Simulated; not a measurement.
Method: DFT PBE, scalar-relativistic, plane waves, PAW. Settings: cutoff 420 eV, Γ-centred meshes spaced at most about 0.3 Å⁻¹, and about 0.25 Å⁻¹ or finer for metals (2π included), Gaussian smearing. No spin polarisation.

All energies are static (0 K, no zero-point motion).

Two forms of Si3Bi2TeSe2 were relaxed alike.

A. Space group Amm2 (No. 38), orthorhombic, a = 7.505 Å, b = 4.208 Å, c = 19.768 Å. Around Si on a site of symmetry mm2 lie 2 Te at 2.58 Å and 2 Bi at 2.70 Å; Si on a site of symmetry m has 2 Se at 2.36–2.37 Å and 2 Bi at 2.73 Å; Bi has 3 Si at 2.70–2.73 Å and 1 Bi at 3.21 Å; around Te lie 2 Si at 2.58 Å; Se on its first site has 2 Si at 2.37 Å; 1 more site not described.

B. Space group P3m1 (No. 156), trigonal, a = 4.040 Å, c = 14.910 Å. Si on its first site has 3 Se at 2.61 Å and 3 Bi at 3.09 Å; around Si on its second site lie 3 Te at 2.75 Å and 3 Se at 3.03 Å; around Bi on its first site lie 3 Bi at 3.04 Å; around Te lie 3 Si at 2.75 Å and 3 Si at 3.14 Å; Se on its first site has 3 Si at 2.61 Å and 3 Si at 3.03 Å; 3 more sites not described.

Task: Which form is favoured at zero pressure, and by what margin per atom?

Result: A is lower, by 63 meV/atom. A has space group Amm2 (No. 38), 39.0 Å³/atom and no gap on its mesh; B has space group P3m1 (No. 156), 26.3 Å³/atom and no gap. The shortest distance is 2.36 Å (Si–Se) in A and 2.61 Å (Si–Se) in B. Even the lower one lies +0.07 eV/atom against the reference forms of the elements (uncorrected), so neither is stable at this level. Both come from invented guesses. The lowest form computed isn't among them: it has space group Cm (No. 8), 25.3 Å³/atom and lies 12 meV/atom below the best shown.

No dispersion correction is applied, so the spacing and binding between layers, chains or molecules are poorly described (Amm2, P3m1), and this can change margins and order among such cells. Spin–orbit coupling, which can matter for Bi and Te, is left out. Cells relaxed within their symmetry can be saddle points. Some types were kept out of the candidates beforehand, so the set may lack a known form.
